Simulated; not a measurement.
**YAl2Si2: rattling a relaxed structure**

It was reached by relaxing an invented guess, and it needn't be the stable form of this composition.

These are results of DFT PBE, scalar-relativistic, plane waves, PAW, not measurements. Cutoff 420 eV; k points 12×12×6 on the computed 5-atom cell (Γ-centred); Gaussian smearing, width 0.10 eV; no spin polarisation.

The cell below (5 atoms, space group P-3m1 (No. 164)) is relaxed within its symmetry.

```xyz
5
Lattice="4.2051 0.0000 0.0000 -2.1025 3.6417 0.0000 0.0000 0.0000 6.5798" Properties=species:S:1:pos:R:3 pbc="T T T"
Y     0.0000    0.0000    0.0000
Al    0.0000    2.4278    4.2424
Al    2.1025    1.2139    2.3375
Si    0.0000    2.4278    1.7097
Si    2.1025    1.2139    4.8701
```

For the test a repeat of it with 10 atoms (edges 4.21, 6.58, 7.28 Å) was strained at random (σ = 1.5 % a component), the atoms were moved at random (σ = 0.10 Å), and all was relaxed again on a coarse 6×4×4 mesh (in the run’s order of axes) with 0.20 eV smearing, with no symmetry imposed.

The cell is a metal run without spin; a magnetic state may lie lower.

Question: Does it come back?

Answer: It returns, within 1 meV/atom of the unmoved cell on that mesh and with the same symmetry when read at 0.1 Å (C2/m at 0.01 Å, so small strains and shifts remain). So it is stable against the distortions that fit this cell and that this random move excites. Modes that don't fit the cell aren't tested.

Wall times, where recorded: PBE single point (10 atoms), 8.4 s; PBE cell relaxation (2 runs, 5 to 10 atoms), 22 s to 1.7 min each. They ran on one thread of Intel Xeon 6975P-C (Granite Rapids). Launch command: `dft run input.yaml --threads 1 --pin off --max-ram 2560MiB --backend cpu --events-out ev --progress --plain --runs-dir out`. This isn't a like-for-like benchmark. The hosts were shared, so the times are rough. The program was a development build.
